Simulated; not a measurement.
An ordered 4-atom cell of ZnCdTe₂ on the zincblende lattice (P-4m2), relaxed with r2SCAN: 11 runs, each a construction of maximally localised Wannier functions. Space group P-4m2 (No. 115), tetragonal; a = 4.464 Å, c = 6.382 Å in the conventional setting, 31.79 Å³ an atom. Zn is surrounded by 4 Te at 2.67 Å; Te is surrounded by 2 Zn at 2.67 Å and 2 Cd at 2.82 Å; Cd is surrounded by 4 Te at 2.82 Å. Spin-unpolarised throughout. Whether this structure exists isn't addressed.

```
CELL_PARAMETERS angstrom
4.46400 0.00000 0.00000
0.00000 4.46400 0.00000
0.00000 0.00000 6.38205
ATOMIC_POSITIONS crystal
Zn 0.00000 0.00000 0.00000
Te 0.00000 0.50000 0.22976
Cd 0.50000 0.50000 0.50000
Te 0.50000 0.00000 0.77024
```

Windows count from the top of the filled bands; a dash means that no such window was set (without an outer window there is no disentanglement). Rows marked drawn have settings drawn at random (some not listed).

```csv
functional,SCF mesh,trial orbitals,functions,mesh,window (eV),frozen (eV),settings,Ω total (Å²),Ω invariant (Å²),largest spread (Å²),least projectability,"interpolation miss of the model's filled bands (eV, to the nearest computed level)"
PBE,4×4×4,"Te s, Te p",8,4×4×4,–,–,chosen,21.09,20.08,2.69,0.77,0.314
PBE,4×4×4,"Te s, Te p",8,4×4×2,–,–,chosen,19.98,18.82,2.55,0.77,0.364
PBE,4×4×4,"Te s, Te p",8,6×6×4,–,–,chosen,22.27,21.34,2.84,0.76,0.131
PBE,4×4×4,"Cd d, Zn d, Te p",16,4×4×4,–,–,chosen,24.84,23.55,3.22,0.73,0.302
PBE,4×4×4,"Cd d, Zn d",10,4×4×4,–,–,chosen,8.25,8.16,1.34,0.83,0.013
r2SCAN,4×4×4,"Te s, Te p",8,4×4×4,–,–,chosen,20.63,19.62,2.64,0.77,0.245
HSE06,4×4×4,"Te s, Te p",8,4×4×4,–,–,chosen,20.33,19.37,2.60,0.76,–
PBE,4×4×4,Te p,6,2×2×2,–,–,drawn,16.03,15.42,2.77,0.70,0.608
```

Q: Estimate from these rows what the further settings give.
```
functional  SCF mesh  trial orbitals  functions   mesh  window (eV)  frozen (eV)  settings
       PBE     4×4×4            Te p          6  4×4×4            –            –    chosen
     HSE06     4×4×4            Te p          6  4×4×4            –            –    chosen
    r2SCAN     4×4×4      Cd d, Zn d         10  4×4×4            –            –    chosen
```

A:
```
functional  SCF mesh  trial orbitals  functions   mesh  window (eV)  frozen (eV)  settings  Ω total (Å²)  Ω invariant (Å²)  largest spread (Å²)  least projectability  interpolation miss of the model's filled bands (eV, to the nearest computed level)
       PBE     4×4×4            Te p          6  4×4×4            –            –    chosen         21.35             20.62                 3.61                  0.70                                                                               0.319
     HSE06     4×4×4            Te p          6  4×4×4            –            –    chosen         19.84             19.26                 3.35                  0.74                                                                                   –
    r2SCAN     4×4×4      Cd d, Zn d         10  4×4×4            –            –    chosen          8.34              8.24                 1.37                  0.82                                                                               0.014
```

For Te s, Te p with PBE the spread goes 19.98 Å² (4×4×2), 21.09 Å² (4×4×4), 22.27 Å² (6×6×4): finite differences on a coarse mesh understate it.

No spin-orbit coupling is included; it can move band edges with weight on the heavy atoms by tenths of an eV.

Run times: 11 timed runs behind this (inputs of 4 atoms) needed 14 s to 7.3 min of wall time each (median 17 s), on 4 threads of Arm Neoverse N1. Launch command: `dft run input.yaml --threads 4 --pin off --max-ram 3686MiB --backend cpu --events-out ev --progress --plain --runs-dir out`. The hosts were shared with other jobs. The program was a development build.
